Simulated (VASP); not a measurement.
# CsBr in VASP: one cell, several levels of theory, part 2 of 2

The system is CsBr built on the rocksalt prototype, a generated structure that needn't be the ground state.

VASP 6.6.1, plane waves, PAW. Earlier steps stand in the parts before.

## (3) Single point with r2SCAN

File INCAR:

```
ENCUT = 520.000000
SIGMA = 0.010000
EDIFF = 1.00e-07
ALGO = Normal
METAGGA = R2SCAN
PREC = Accurate
IBRION = -1
ISIF = 2
ISMEAR = 0
NBANDS = 15
NELM = 120
NSW = 0
LASPH = .TRUE.
LCHARG = .FALSE.
LWAVE = .FALSE.
LREAL = .FALSE.
```

File KPOINTS:

```
KPOINTS created by Atomic Simulation Environment
0
Gamma
6 6 6
0 0 0
```

File KPOINTS_OPT:

```
special points
6
Reciprocal
0.0000000000 0.0000000000 0.0000000000 1
0.5000000000 0.0000000000 0.5000000000 1
0.6250000000 0.2500000000 0.6250000000 1
0.3750000000 0.3750000000 0.7500000000 1
0.5000000000 0.5000000000 0.5000000000 1
0.5000000000 0.2500000000 0.7500000000 1
```

File POSCAR:

```
Cs Br
 1.0000000000000000
     0.0000000000000000    3.5095860931999998    3.5095860931999998
     3.5095860931999998    0.0000000000000000    3.5095860931999998
     3.5095860931999998    3.5095860931999998    0.0000000000000000
 Cs  Br
   1   1
Cartesian
  0.0000000000000000  0.0000000000000000  0.0000000000000000
  3.5095860931999998  3.5095860931999998  3.5095860931999998
```

The run is started by

```
$ mpirun -np 1 vasp_std
```

Printed to the terminal (iteration lines stand in OSZICAR):

```text
POSCAR found type information on POSCAR CsBr
 POSCAR found :  2 types and       2 ions
 -----------------------------------------------------------------------------
|                                                                             |
|                                                                             |
|     You enforced a specific xc type in the INCAR file but a different       |
|     I HOPE YOU KNOW WHAT YOU ARE DOING!                                     |
|                                                                             |
 -----------------------------------------------------------------------------

 LDA part: xc-table for (None), standard interpolation
 POSCAR, INCAR and KPOINTS ok, starting setup
 FFT: planning ... GRIDC
 FFT: planning ... GRID_SOFT
 FFT: planning ... GRID
 WAVECAR not read
 entering main loop
 Start KPOINTS_OPT (optional k-point list driver)
k-point batch [1-6\6]
```

OSZICAR:

```text
N       E                     dE             d eps       ncg     rms          rms(c)
DAV:   1     0.556480458408E+02    0.55648E+02   -0.66201E+03   480   0.922E+02
DAV:   2    -0.376819428135E+02   -0.93330E+02   -0.84162E+02   687   0.155E+02
DAV:   3    -0.458979849600E+02   -0.82160E+01   -0.81846E+01   620   0.522E+01
DAV:   4    -0.459741058940E+02   -0.76121E-01   -0.76105E-01   543   0.584E+00
DAV:   5    -0.459745859591E+02   -0.48007E-03   -0.48004E-03   648   0.480E-01    0.189E+00
DAV:   6    -0.422793387831E+02    0.36952E+01   -0.64878E-01   522   0.591E+00    0.141E+00
DAV:   7    -0.422357044797E+02    0.43634E-01   -0.36469E-01   613   0.305E+00    0.795E-01
DAV:   8    -0.422423304127E+02   -0.66259E-02   -0.46908E-02   543   0.130E+00    0.341E-01
DAV:   9    -0.422452458330E+02   -0.29154E-02   -0.97389E-03   508   0.723E-01    0.126E-01
DAV:  10    -0.422455709673E+02   -0.32513E-03   -0.32620E-03   606   0.278E-01    0.681E-02
DAV:  11    -0.422455288973E+02    0.42070E-04   -0.45002E-04   550   0.145E-01    0.802E-03
DAV:  12    -0.422455307283E+02   -0.18310E-05   -0.24611E-05   550   0.358E-02    0.303E-03
DAV:  13    -0.422455313377E+02   -0.60938E-06   -0.14986E-06   543   0.947E-03    0.156E-03
DAV:  14    -0.422455312597E+02    0.77928E-07   -0.48346E-08   485   0.155E-03
   1 F= -.42245531E+02 E0= -.42245531E+02  d E =-.637215E-27
       N       E                     dE             ncg
DAV:   1     0.526140346508E+03   -0.24905E+04      180
DAV:   2    -0.366724869735E+02   -0.56281E+03      259
DAV:   3    -0.821989228711E+02   -0.45526E+02      236
DAV:   4    -0.826044519643E+02   -0.40553E+00      201
DAV:   5    -0.826067891663E+02   -0.23372E-02      229
DAV:   6    -0.826068122404E+02   -0.23074E-04      201
DAV:   7    -0.826068125485E+02   -0.30805E-06      236
DAV:   8    -0.826068125530E+02   -0.44682E-08      160
```

Parts of OUTCAR:

```text
k-points           NKPTS =     16   k-points in BZ     NKDIM =     16   number of bands    NBANDS=     15

   NELECT =      16.0000    total number of electrons

   dimension x,y,z NGX =    40 NGY =   40 NGZ =   40
   dimension x,y,z NGXF=    80 NGYF=   80 NGZF=   80

  energy-cutoff  :      520.00
  volume of cell :       86.46
      direct lattice vectors                 reciprocal lattice vectors
     0.000000000  3.509586093  3.509586093    -0.142466942  0.142466942  0.142466942
     3.509586093  0.000000000  3.509586093     0.142466942 -0.142466942  0.142466942
     3.509586093  3.509586093  0.000000000     0.142466942  0.142466942 -0.142466942

 k-points in reciprocal lattice and weights: KPOINTS created by Atomic Simulation Env
   0.00000000  0.00000000  0.00000000       0.005
   0.16666667  0.00000000  0.00000000       0.037
   0.33333333  0.00000000  0.00000000       0.037
   0.50000000  0.00000000  0.00000000       0.019
   0.16666667  0.16666667  0.00000000       0.028
   0.33333333  0.16666667  0.00000000       0.111
   0.50000000  0.16666667  0.00000000       0.111
  -0.33333333  0.16666667  0.00000000       0.111
[... 8 more k-points ...]

 E-fermi :  -1.3823

 k-point     1 :       0.0000    0.0000    0.0000
  band No.  band energies     occupation
      1     -21.0998      2.00000
      2     -14.0245      2.00000
      3      -7.4843      2.00000
      4      -7.4843      2.00000
      5      -7.4843      2.00000
      6      -1.4726      2.00000
      7      -1.4726      2.00000
      8      -1.4726      2.00000
      9       3.7547      0.00000
     10       5.5557      0.00000
     11       5.5557      0.00000
     12       5.5557      0.00000
     13       6.5943      0.00000
     14       6.5943      0.00000
     15       9.0247      0.00000

 k-point     2 :       0.1667    0.0000    0.0000
  band No.  band energies     occupation
      1     -21.0895      2.00000
      2     -14.0458      2.00000
      3      -7.4953      2.00000
      4      -7.4846      2.00000
      5      -7.4846      2.00000
      6      -1.7263      2.00000
      7      -1.5997      2.00000
      8      -1.5997      2.00000
      9       4.3992      0.00000
     10       5.4435      0.00000
     11       5.8924      0.00000
     12       5.8924      0.00000
     13       7.0835      0.00000
     14       7.0835      0.00000
     15      10.0352      0.00000

 k-point     3 :       0.3333    0.0000    0.0000
  band No.  band energies     occupation
      1     -21.0685      2.00000
      2     -14.0887      2.00000
      3      -7.5177      2.00000
      4      -7.4848      2.00000
      5      -7.4848      2.00000
      6      -2.1447      2.00000
      7      -1.8345      2.00000
      8      -1.8345      2.00000
      9       5.6045      0.00000
     10       5.7323      0.00000
     11       6.8239      0.00000
     12       6.8239      0.00000
     13       8.3084      0.00000
     14       8.3084      0.00000
     15      10.7411      0.00000

 k-point     4 :       0.5000    0.0000    0.0000
  band No.  band energies     occupation
      1     -21.0580      2.00000
      2     -14.1101      2.00000
      3      -7.5290      2.00000
      4      -7.4847      2.00000
      5      -7.4847      2.00000
      6      -2.3245      2.00000
      7      -1.9437      2.00000
      8      -1.9437      2.00000
      9       6.0257      0.00000
     10       6.2354      0.00000
     11       7.6764      0.00000
     12       7.6764      0.00000
     13       9.3867      0.00000
     14       9.3867      0.00000
     15       9.8046      0.00000

 k-point     5 :       0.1667    0.1667    0.0000
  band No.  band energies     occupation
      1     -21.0863      2.00000
      2     -14.0465      2.00000
      3      -7.5305      2.00000
      4      -7.5305      2.00000
      5      -7.4571      2.00000
      6      -1.9206      2.00000
      7      -1.4879      2.00000
      8      -1.4879      2.00000
      9       4.4437      0.00000
     10       4.9363      0.00000
     11       6.2767      0.00000
     12       6.2767      0.00000
     13       6.8126      0.00000
     14       7.6369      0.00000
     15      10.2847      0.00000

 k-point     6 :       0.3333    0.1667    0.0000
  band No.  band energies     occupation
      1     -21.0695      2.00000
      2     -14.0693      2.00000
      3      -7.5644      2.00000
      4      -7.5544      2.00000
      5      -7.5218      2.00000
      6      -2.0669      2.00000
      7      -1.6599      2.00000
      8      -1.6085      2.00000
      9       4.8360      0.00000
     10       5.3872      0.00000
     11       7.0330      0.00000
     12       7.2001      0.00000
     13       7.4856      0.00000
     14       8.5445      0.00000
     15      10.9373      0.00000

 k-point     7 :       0.5000    0.1667    0.0000
  band No.  band energies     occupation
      1     -21.0558      2.00000
      2     -14.0914      2.00000
      3      -7.6223      2.00000
      4      -7.5539      2.00000
      5      -7.5330      2.00000
      6      -2.1118      2.00000
      7      -1.8265      2.00000
      8      -1.8226      2.00000
      9       5.4323      0.00000
     10       6.2089      0.00000
     11       7.6537      0.00000
     12       7.8923      0.00000
     13       8.9329      0.00000
     14       8.9681      0.00000
     15       9.6528      0.00000

 k-point     8 :      -0.3333    0.1667    0.0000
  band No.  band energies     occupation
      1     -21.0590      2.00000
      2     -14.0906      2.00000
      3      -7.6485      2.00000
      4      -7.5164      2.00000
      5      -7.4868      2.00000
      6      -2.1912      2.00000
      7      -1.9226      2.00000
      8      -1.6512      2.00000
      9       5.6534      0.00000
     10       5.9561      0.00000
     11       7.0365      0.00000
     12       7.4111      0.00000
     13       8.5896      0.00000
     14       9.3954      0.00000
     15       9.9404      0.00000

 k-point     9 :      -0.1667    0.1667    0.0000
  band No.  band energies     occupation
      1     -21.0759      2.00000
      2     -14.0678      2.00000
      3      -7.5833      2.00000
      4      -7.4838      2.00000
      5      -7.4623      2.00000
      6      -2.0319      2.00000
      7      -1.8193      2.00000
      8      -1.5101      2.00000
      9       5.1010      0.00000
     10       5.2878      0.00000
     11       6.1626      0.00000
     12       6.8878      0.00000
     13       7.4544      0.00000
     14       8.1495      0.00000
     15      10.9829      0.00000

 k-point    10 :       0.3333    0.3333    0.0000
  band No.  band energies     occupation
      1     -21.0609      2.00000
      2     -14.0519      2.00000
      3      -7.7017      2.00000
      4      -7.6231      2.00000
      5      -7.6231      2.00000
      6      -1.8835      2.00000
      7      -1.4782      2.00000
      8      -1.4782      2.00000
      9       4.1633      0.00000
     10       5.5707      0.00000
     11       7.3415      0.00000
     12       8.0629      0.00000
     13       8.0629      0.00000
     14       8.7236      0.00000
     15      10.2621      0.00000

 k-point    11 :       0.5000    0.3333    0.0000
  band No.  band energies     occupation
      1     -21.0513      2.00000
      2     -14.0536      2.00000
      3      -7.8427      2.00000
      4      -7.6341      2.00000
      5      -7.6252      2.00000
      6      -1.6859      2.00000
      7      -1.5953      2.00000
      8      -1.5788      2.00000
      9       4.3226      0.00000
     10       6.4570      0.00000
     11       7.6140      0.00000
     12       7.9779      0.00000
     13       8.6565      0.00000
     14       8.7837      0.00000
     15       9.5197      0.00000

 k-point    12 :      -0.3333    0.3333    0.0000
  band No.  band energies     occupation
      1     -21.0503      2.00000
      2     -14.0730      2.00000
      3      -7.8167      2.00000
      4      -7.5838      2.00000
      5      -7.5585      2.00000
      6      -1.9846      2.00000
      7      -1.7967      2.00000
      8      -1.5220      2.00000
      9       5.2290      0.00000
     10       6.2283      0.00000
     11       7.2799      0.00000
     12       7.8099      0.00000
     13       8.5575      0.00000
     14       9.1370      0.00000
     15      10.7163      0.00000

[... the tables of k-points 13 to 16 left out ...]

  Total        1.1510395      1.1510395      1.1510395     -0.0000000      0.0000000     -0.0000000
  in kB       21.3306016     21.3306016     21.3306016     -0.0000000      0.0000000     -0.0000000
  external PRESSURE =      21.3306016 kB  Pullay stress =       0.0000000 kB

 POSITION                                       TOTAL-FORCE (eV/Angst)
 -----------------------------------------------------------------------------------
      0.00000      0.00000      0.00000         0.000000     -0.000000     -0.000000
      3.50959      3.50959      3.50959        -0.000000      0.000000      0.000000
 -----------------------------------------------------------------------------------
    total drift:                                0.000000     -0.000000      0.000000

  FREE ENERGIE OF THE ION-ELECTRON SYSTEM (eV)
  ---------------------------------------------------
  free  energy   TOTEN  =       -42.2455312597 eV

  energy  without entropy=      -42.2455312597  energy(sigma->0) =      -42.24553126
```

Hardware: 1 MPI rank of Intel Xeon 6975P-C, shared host.

The levels at the points of KPOINTS_OPT are read from vasprun.xml.

Band energies at the special points (eV, zero at the top of v, the last band that the electrons fill by count):

```csv
point,v−1,v,c,c+1
Γ,-0.02,-0.02,5.21,7.01
X,0.00,0.00,5.33,7.87
U,-0.23,-0.06,6.15,8.16
K,-0.23,-0.06,6.15,8.16
L,-0.49,-0.49,7.48,7.69
W,-0.05,-0.05,6.91,6.91
```

The r2SCAN gap is 5.21 eV and indirect (X to Γ), with 5.23 eV as the least direct one. The pressure is 2.13 GPa; the forces vanish within 0.01 eV/Å.

## (4) Results

This closing draws on all 2 parts.

| level | gap (eV) | pressure (GPa) | unnamed code: gap (eV) | unnamed code: pressure (GPa) |
| --- | --- | --- | --- | --- |
| PBE | 4.65 | 2.43 | 4.66 | 2.38 |
| r2SCAN | 5.21 | 2.13 | 5.23 | 2.08 |

In words: The gap spans 4.65 eV (PBE) to 5.21 eV (r2SCAN). Spin-orbit coupling is left out, though the cell holds Cs (Z = 55). The two programs agree on the gap within 0.03 eV, far less than the spread between functionals. The two codes have different PAW datasets and cutoffs.

Wall-clock times with 2 atoms in the input: PBE single point, 12 s; r2SCAN single point, 47 s. They ran on one MPI rank of Intel Xeon 6975P-C. This isn't a like-for-like benchmark. The machines were shared with other jobs, which can slow a run.
